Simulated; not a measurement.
Input

```yaml
crystal:
  lattice:
    - [3.6483276435, 0.0, 0.0]
    - [-1.8241638217, 3.1595444206, 0.0]
    - [0.0, 0.0, 5.8327272018]
  atoms:
    - { symbol: Gd, position: [0.3333333333, 0.6666666667, 0.25], spin: 7.372 }
    - { symbol: Gd, position: [0.6666666667, 0.3333333333, 0.75], spin: 7.372 }
hamiltonian:
  xc: pbe
  pseudopotentials:
    kind: paw
    paw:
      Gd: "pseudopotentials/Gd.paw"
basis:
  ecutwfc: 420
  fft_grid_basis: typed
kpoints:
  mp_grid: { grid: [14, 14, 8], shift: [0, 0, 0] }
magnetization:
  spin_polarized: true
scf:
  occupations: { method: fermi_dirac, width: 0.05 }
  lower_state_search: "off"
output:
  stress: true
  write_density: true
  write_potential: true
  elf: true
  volumetric_format: npy
```

and its output:

```
Engine: dft, x86_64-unknown-linux-gnu
Pseudopotentials: kind: paw
Pseudopotential: Gd, paw, valence charge 18, recommended cutoff 420 eV (normal) 
Functional definition: PBE
  parameter kappa = 0.804
  parameter beta = 0.06672455060314922
  exchange = pbe_x(kappa = kappa, mu = beta*pi^2/3)
  correlation = pbe_c(beta = beta)
Crystal: 2 atoms, lattice volume = 67.234 Å³
Basis set: ecut = 420 eV, 1315 PW (Γ)
Bands: 31, of which v1, the nominal top of the filled ones, is band 18 counted from 1 (17 counted from 0)
Symmetry: 24 space group operations
Space group: P63/mmc (ITA 194), of the structure as read, at distance tolerance 4.1e-5 Å
Magnetic group: BNS 194.263 (UNI 1493), of the structure as read, at distance tolerance 4.1e-5 Å
k-points: 120 of 1568
Non-local potential: Gd, projectors of the file, l = 0: 3, l = 1: 2, l = 2: 2, l = 3: 3
PAW form: soft (Blöchl's): semilocal exchange-correlation on the pseudo side does not see the compensation charge
PAW one-centre angular grid: Gd, 590 points (default); XC on 64 Gauss nodes
Initial density: superposition of atomic densities (chi_scale 0.1, normalization cell)
Starting moments: Σ|m| = 14.744 μB on 2 of 2 sites
Initial wavefunctions: pseudopotential atomic-orbital guess
Functional: x = pbe(κ = 0.804, μ = 0.2195149727645171), c = pbe(β = 0.06672455060314922)
SCF iter   1: F=—  HF=-18659.527546 eV  |F-HF|=—  |Δ(HF+E_count)|=         —  Δρ=2.82e-1 (↑2.19e-1 ↓2.82e-1)  dr2=2.59e0  dr2_m=3.86e1  M=16.180 μB ∫|m|=16.180 μB  β_m=1.00  ethr=3.10e-3  ⟨swp⟩=5.7  Hψ=27268  notcnv=0
spin=Collinear: Kerker preconditioning applied to the charge; magnetization (m = ρ↑ − ρ↓) channel mixes plain (no charge-response kernel on spin).
SCF iter   2: F=—  HF=-18652.551901 eV  |F-HF|=—  |Δ(HF+E_count)|=    6.98e0  Δρ=1.57e-2 (↑1.36e-2 ↓1.57e-2)  dr2=1.32e-1  dr2_m=9.24e-2  M=15.006 μB ∫|m|=15.006 μB  β_m=0.30  ethr=3.10e-3  ⟨swp⟩=2.5  Hψ=18852  notcnv=0  defer=151
SCF iter   3: F=—  HF=-18658.983430 eV  |F-HF|=—  |Δ(HF+E_count)|=    6.43e0  Δρ=3.72e-2 (↑6.72e-3 ↓3.72e-2)  dr2=9.65e-1  dr2_m=2.09e-1  M=15.619 μB ∫|m|=15.619 μB  β_m=1.00  ethr=3.68e-4  ⟨swp⟩=3.2  Hψ=16555  notcnv=0  defer=164
SCF iter   4: F=—  HF=-18661.195573 eV  |F-HF|=—  |Δ(HF+E_count)|=    2.21e0  Δρ=8.06e-3 (↑8.06e-3 ↓5.31e-3)  dr2=1.48e-1  dr2_m=2.04e-3  M=15.417 μB ∫|m|=15.417 μB  β_m=0.30  ethr=3.68e-4  ⟨swp⟩=3.0  Hψ=16237  notcnv=0  defer=158
SCF iter   5: F=—  HF=-18662.852047 eV  |F-HF|=—  |Δ(HF+E_count)|=    1.66e0  Δρ=4.28e-3 (↑4.28e-3 ↓2.23e-3)  dr2=2.45e-2  dr2_m=4.01e-3  M=15.364 μB ∫|m|=15.364 μB  β_m=0.30  ethr=3.68e-4  ⟨swp⟩=3.0  Hψ=15843  notcnv=0  defer=150
SCF iter   6: F=—  HF=-18663.657317 eV  |F-HF|=—  |Δ(HF+E_count)|=   8.05e-1  Δρ=5.19e-3 (↑2.78e-3 ↓5.19e-3)  dr2=3.45e-3  dr2_m=9.45e-3  M=15.293 μB ∫|m|=15.293 μB  β_m=0.30  ethr=6.80e-5  ⟨swp⟩=2.5  Hψ=14602  notcnv=0  defer=150
...
SCF iter  17: F=—  HF=-18664.452846 eV  |F-HF|=—  |Δ(HF+E_count)|=   3.57e-4  Δρ=5.92e-4 (↑5.92e-4 ↓1.58e-4)  dr2=3.39e-4  dr2_m=3.59e-5  M=15.342 μB ∫|m|=15.342 μB  β_m=0.52  ethr=1.85e-7  ⟨swp⟩=2.0  Hψ=13239  notcnv=0  defer=144
SCF iter  18: F=—  HF=-18664.453400 eV  |F-HF|=—  |Δ(HF+E_count)|=   5.54e-4  Δρ=9.50e-4 (↑4.87e-4 ↓9.50e-4)  dr2=1.23e-3  dr2_m=3.94e-5  M=15.353 μB ∫|m|=15.353 μB  β_m=0.44  ethr=1.85e-7  ⟨swp⟩=2.0  Hψ=13502  notcnv=0  defer=144
SCF iter  19: F=—  HF=-18664.453154 eV  |F-HF|=—  |Δ(HF+E_count)|=   2.45e-4  Δρ=8.28e-5 (↑8.28e-5 ↓7.08e-5)  dr2=1.10e-5  dr2_m=2.01e-6  M=15.342 μB ∫|m|=15.342 μB  β_m=0.72  ethr=1.85e-7  ⟨swp⟩=2.0  Hψ=13328  notcnv=0  defer=143
SCF iter  20: F=—  HF=-18664.453159 eV  |F-HF|=—  |Δ(HF+E_count)|=   5.29e-6  Δρ=9.21e-5 (↑3.38e-5 ↓9.21e-5)  dr2=2.35e-6  dr2_m=2.01e-6  M=15.340 μB ∫|m|=15.340 μB  β_m=0.86  ethr=3.05e-8  ⟨swp⟩=2.1  Hψ=11545  notcnv=0  defer=143
SCF iter  21: F=—  HF=-18664.453161 eV  |F-HF|=—  |Δ(HF+E_count)|=   1.55e-6  Δρ=3.28e-5 (↑9.64e-6 ↓3.28e-5)  dr2=6.92e-7  dr2_m=1.41e-7  M=15.339 μB ∫|m|=15.339 μB  β_m=0.91  ethr=6.53e-9  ⟨swp⟩=2.0  Hψ=11193  notcnv=0  defer=143
SCF iter  22: F=-18664.453161 eV  HF=-18664.453161 eV  |F-HF|=1.03e-8  |Δ(HF+E_count)|=   4.91e-8  Δρ=5.02e-6 (↑1.98e-6 ↓5.02e-6)  dr2=1.46e-8  dr2_m=5.41e-9  M=15.339 μB ∫|m|=15.339 μB  ethr=2.78e-10  ⟨swp⟩=11.6  Hψ=49709  notcnv=0
SCF 1 converged in 22 iterations: F = -18664.453161 eV  dr2 = 1.46e-8
SCF converged after 22 iterations
Magnetization: 15.3391 μB (25.6696 up, 10.3304 down)
Absolute magnetization: 15.3391 μB (∫|ρ↑−ρ↓|, with the PAW one-centre terms)
Spin contamination: 0.0186 ħ² per cell (⟨S²⟩ above its minimum at these occupations)
Per-site moments (μB) at R_I (Å): [(7.37417535992388, 1.4839650387812937), (7.37417535992388, 1.4839650387812937)]
Free energy (F): -18664.453161 eV
Harris-Foulkes:  -18664.453161 eV  (|F-HF|=1.03e-8)
Internal energy: -18664.424544 eV  (E = F + TS)
E sigma→0 (E₀):  -18664.438852 eV
Entropy (-TS):   -0.028617 eV (-14.308 meV/atom)
Fermi energy:    12.016931 eV
--- Per-component energies (eV) ---
  E_band       = -73.124778
  E_kinetic    = 804.021521
  E_local      = -4272.955845  (includes V_loc(G=0)·N_el)
  E_nonlocal   = 579.396239
  E_hartree    = 1764.462600
  E_xc         = -465.415694
  E_vxc        = -504.388022  (∫ρ·V_xc dr)
  E_paw        = -12899.139794  (= ΣΔE_a)
  E_vpaw       = -208.133103  (= ΣTr[D̂ρ^β])
  E_aug_tail   = 0.000000  (compensation charges beyond the density's cutoff)
  E_ewald      = -4174.793571
  E_smearing   = -0.028617  (= −TS)
  E_closure    = 0.000000  (closes the sum)
  Σ components = -18664.453161   (vs F -18664.453161, Δ=0.00e0)
--- Stress (GPa, compression-positive) ---
        0.000183       0.000000       0.000000
        0.000000       0.000183       0.000000
        0.000000       0.000000       0.036081
  P = ⅓ Tr σ = 0.0121 GPa (0.121 kbar)
--- Band table (eV; the first three rows and the last of 240) ---
  k-point 0 ↑: bands = ["-33.2572", "-33.1937", "-11.0262", "-10.4417", "-10.4417", "-10.3428", "-10.3428", "-10.3333", "6.9627", "7.1937", "7.2181", "7.2213", "7.2627", "7.2627", "7.2668", "7.2668", "7.2859", "7.2879", "7.2879", "7.3212", "7.3212", "7.3489", "7.3538", "9.5417", "12.9738", "13.3294", "13.3294", "13.4451", "13.9311", "13.9311", "14.5448"]
  k-point 1 ↑: bands = ["-33.2548", "-33.1962", "-11.0015", "-10.4380", "-10.4380", "-10.3616", "-10.3466", "-10.3466", "7.0636", "7.1945", "7.2147", "7.2311", "7.2504", "7.2504", "7.2790", "7.2790", "7.2827", "7.2827", "7.2845", "7.3277", "7.3277", "7.3491", "7.3537", "9.5021", "12.8100", "13.2711", "13.2711", "13.3457", "13.8468", "13.8468", "14.7194"]
  k-point 2 ↑: bands = ["-33.2480", "-33.2031", "-10.9306", "-10.4412", "-10.4274", "-10.4274", "-10.3574", "-10.3574", "7.1773", "7.2061", "7.2273", "7.2412", "7.2412", "7.2636", "7.2636", "7.2801", "7.3018", "7.3018", "7.3361", "7.3361", "7.3496", "7.3531", "7.4065", "9.3376", "12.5017", "13.0828", "13.1850", "13.1850", "13.6458", "13.6458", "15.1396"]
  k-point 119 ↓: bands = ["-29.9920", "-29.9920", "-8.5515", "-8.5515", "-8.3458", "-8.3458", "-8.0309", "-8.0309", "11.6877", "11.6877", "12.0344", "12.0344", "12.4216", "12.4216", "12.4537", "12.4537", "12.4624", "12.4624", "12.5457", "12.5457", "12.6245", "12.6245", "12.7431", "12.7431", "12.9736", "12.9736", "13.6329", "13.6329", "15.5751", "15.5751", "17.8830"]
```

Launched by

```sh
dft run input.yaml --threads 1 --pin off --max-ram 3584MiB --backend cpu --events-out ev --progress --plain --runs-dir out
```

On 1 thread of Intel(R) Xeon(R) Platinum 8259CL CPU @ 2.50GHz (Skylake/Cascade Lake) (shared host) this took about 62 s of wall time and 62 s of CPU time.

Open f shells have many self-consistent states, so the state found may not be the lowest.
